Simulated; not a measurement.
The elements of this relaxed trial crystal are hidden behind letters.

```
lattice vectors (Å)
   3.0099    0.0000    0.0000
   0.0000    3.0099    0.0000
   0.0000    0.0000    6.3717
fractional positions
X 0.5000 0.5000 0.5000
Z 0.5000 0.5000 0.0000
Q 0.0000 0.0000 0.2000
Q 0.0000 0.0000 0.8000
```

Theory: DFT PBE, scalar-relativistic, plane waves, PAW. Cutoff 420 eV, Γ-centred 16×16×8 mesh (4-atom cell), Gaussian smearing of 0.10 eV, no spin polarisation.

- Space group: P4/mmm (No. 123)
- Conventional cell: a = 3.010 Å, c = 6.372 Å
- Volume per atom: 14.43 Å³
- Density: 7.50 g/cm³
- Energy over the elements: −1.86 eV/atom
- Gap on the 16×16×8 mesh of the 4-atom cell: 0 eV (a metal)

Energies are uncorrected and count from the elements' standard states at the same level.

Task: X is an s-block element of period 6, Z is a d-block element of period 5 and Q is a p-block element of period 2. Which elements are they?

Result: X = Ba, Z = Zr, Q = O, so the formula is BaZrO2. Density times volume gives a mean mass of 7.50 × 14.43/1.6605 = 65.2 u per atom, and this set has 65.1 u. Ba is surrounded by 8 O at 2.86 Å, 4 Ba at 3.01 Å and 2 Zr at 3.19 Å; Zr has 8 O at 2.48 Å, 4 Zr at 3.01 Å and 2 Ba at 3.19 Å; around O lie 4 Zr at 2.48 Å, 1 O at 2.55 Å, 4 Ba at 2.86 Å and 4 O at 3.01 Å. Other sets within the hints have nearly the same mass, so mass alone doesn't settle it; this one was computed.

A structure relaxed within its symmetry needn't be a true minimum. Another cell of BaZrO2 relaxed alike, in P4/mmm, lies 0.79 eV/atom lower, so this cell isn't the stable form at this level.

Wall times with 4 atoms in the input, where recorded: PBE single point (2 runs), 2.7 to 10 s each; PBE cell relaxation (3 runs), 28 s to 2.4 min each. They ran on one thread of Arm Neoverse V1. Launch command: `dft run input.yaml --threads 1 --pin off --max-ram 2560MiB --backend cpu --events-out ev --progress --plain --runs-dir out`. The times give a sense of scale, and aren't a controlled comparison. The hosts were shared, so the times are rough. The program was a development build.
